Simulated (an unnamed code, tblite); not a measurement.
# ZnSiP₂ with GFN2-xTB from a Python script

These are simulated results from tblite 0.8.0, not measurements. The cell was built from a prototype and was relaxed with r2SCAN in plane waves (unnamed code). It may be hypothetical. All runs are without spin polarisation.

It is tetragonal, P-4m2 (No. 115); a = 3.722 Å, c = 5.448 Å in the conventional setting, 18.87 Å³ an atom. Around Zn lie 4 P at 2.33 Å; around P lie 2 Si at 2.28 Å and 2 Zn at 2.33 Å; around Si lie 4 P at 2.28 Å.

tblite solves periodic systems at the zone centre alone, so the script builds a cluster of 3×3×2 conventional cells (72 atoms), which folds in a coarse mesh of k points.

The script, run.py:

```python
import json
from ase import Atoms
from ase.build import make_supercell
from ase.units import Bohr, GPa, Hartree
from tblite.interface import Calculator

atoms = Atoms(['Zn', 'P', 'Si', 'P'],
              cell=[[3.721838, -0.0, -0.0], [-0.0, 3.721838, -0.0], [-0.0, -0.0, 5.447982]],
              scaled_positions=[[0.0, 0.0, 0.0], [0.0, 0.5, 0.257723], [0.5, 0.5, 0.5], [0.5, 0.0, 0.742277]],
              pbc=True)
cluster = make_supercell(atoms, [[3, 0, 0], [0, 3, 0], [0, 0, 2]])
calc = Calculator('GFN2-xTB', cluster.numbers, cluster.positions / Bohr, lattice=cluster.cell[:] / Bohr, periodic=cluster.pbc)
calc.set('temperature', 0.02 / Hartree)
calc.set('max-iter', 150)
res = calc.singlepoint()
levels = res.get('orbital-energies') * Hartree
nv = round(res.get('orbital-occupations').sum() / 2)
cells = len(cluster) // len(atoms)
out = {'energy_per_cell': res.get('energy') * Hartree / cells, 'homo': levels[nv - 1], 'lumo': levels[nv],
       'stress': (-res.get('virial') * Hartree / cluster.get_volume() / GPa).tolist(), 'charges': res.get('charges')[:len(atoms)].tolist(), 'electrons': 2 * nv / cells}
json.dump(out, open('results.json', 'w'))
for key, value in out.items():
    print(key, value)
```

Command: `python run.py`.

Output:

```
------------------------------------------------------------
  cycle        total energy    energy error   density error
------------------------------------------------------------
      1     -120.2002492877  -1.2094005E+02   3.9304371E-01
      2     -120.4077581296  -2.0750884E-01   5.3427226E-01
      3     -133.0484091598  -1.2640651E+01   2.9510209E-01
      4     -125.7586042893   7.2898049E+00   2.8424520E-01
      5     -132.9308037369  -7.1721994E+00   1.3568707E-01
      6     -133.5225130256  -5.9170929E-01   4.5103770E-02
      7     -133.4409160565   8.1596969E-02   4.5694056E-02
      8     -133.4593917554  -1.8475699E-02   4.2793543E-02
      9     -133.5280233574  -6.8631602E-02   1.3628840E-02
     10     -133.5372587477  -9.2353903E-03   3.7267024E-03
     11     -133.5377354333  -4.7668555E-04   2.0712825E-03
     12     -133.5379197839  -1.8435057E-04   8.1201858E-04
     13     -133.5379573602  -3.7576391E-05   1.7388777E-04
     14     -133.5379594276  -2.0674069E-06   7.0743055E-05
     15     -133.5379596524  -2.2472682E-07   3.8488642E-05
     16     -133.5379596978  -4.5458620E-08   3.6005040E-05
     17     -133.5379597243  -2.6481302E-08   2.9417214E-05
     18     -133.5379597706  -4.6268696E-08   3.0468761E-06
------------------------------------------------------------

energy_per_cell -201.8751651235445
homo -8.793581960677624
lumo -6.72565484749181
stress [[4.831294514144061, -2.323913714780714e-06, 1.3265677706627858e-06], [-2.3239137148096456e-06, 4.831297359864254, -7.321766373840354e-07], [1.3265677709246586e-06, -7.321766378780198e-07, 4.226438409643692]]
charges [0.09782643837439842, -0.31510932148949977, 0.5324037509362943, -0.3150973988938353]
electrons 16.0
```

The cycle table is in hartree for the whole cluster, and the lines after it are in eV (the energy for one cell). The printed stress is in GPa and positive in compression, and the pressure is its mean diagonal.

GFN2-xTB gives a gap of 2.07 eV. On the same cell, plane-wave PBE (unnamed code, 8×8×6 k points and the special points) gives a gap of 0.77 eV and r2SCAN a gap of 0.99 eV; on shared hosts these took about 12 and 26 core-seconds on the 4-atom cell. Semilocal gaps usually lie below measured ones. xTB was fitted to molecules, so gaps, charges and pressures of solids can be far off, and the gap also depends on the size of the cluster.

The same script was run on cells scaled at fixed shape and fractional coordinates:

```
volume (Å³/atom)  energy (meV/atom)  pressure (GPa, positive in compression)  gap (eV)
           16.60              163.5                                    20.56      2.08
           17.73               54.3                                    11.01      2.07
           18.87                0.0                                     4.63      2.07
           20.00              -16.4                                     0.26      2.01
           21.13               -6.9                                    -2.77      1.87
```

A Birch-Murnaghan fit puts the minimum at 20.08 Å³/atom, 6.4 % above the given cell, with a bulk modulus of 62.8 GPa at fixed shape.

xTB was fitted mostly to molecules, and a small cluster samples few k points, so gaps, pressures and kinks along a curve can be far from a solid's.
